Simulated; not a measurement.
Relaxing platinum (diamond)

These are results of an electronic-structure code, DFT, LDA (PW92), plane waves (420 eV) with PAW, scalar-relativistic, not measurements. (PAW data from PBE, frozen cores regenerated.)

k-point mesh 10×10×10, Fermi-Dirac smearing 0.1 eV, no spin polarisation. Cell and atoms relax.

Starting structure:

```yaml
crystal:
  lattice:
    - [0.0, 2.731412573, 2.731412573]
    - [2.731412573, 0.0, 2.731412573]
    - [2.731412573, 2.731412573, 0.0]
  atoms:
    - { symbol: Pt, position: [0.125, 0.125, 0.125] }
    - { symbol: Pt, position: [0.875, 0.875, 0.875] }
hamiltonian:
  xc: lda
  pseudopotentials:
    kind: paw
    paw:
      Pt: "pseudopotentials/Pt.paw"
basis:
  ecutwfc: 420
  fft_grid_basis: typed
kpoints:
  mp_grid: { grid: [10, 10, 10], shift: [0, 0, 0] }
magnetization:
  spin_polarized: false
scf:
  occupations: { method: fermi_dirac, width: 0.1 }
relax:
  max_steps: 60
  f_tol: 0.01
  cell: {}
```

**Question.** What cell does the relaxation end in?

**Answer.** Fd-3m with a = 5.649 Å; 22.54 Å³ per atom against 20.38 at the start (10.6 %).

**Question.** How much energy does the relaxation gain?

**Answer.** 116.5 meV per atom.

The run behind this (2 atoms in its input) needed 3.5 s of wall time on 2 threads (processor not recorded). The program was a development build.
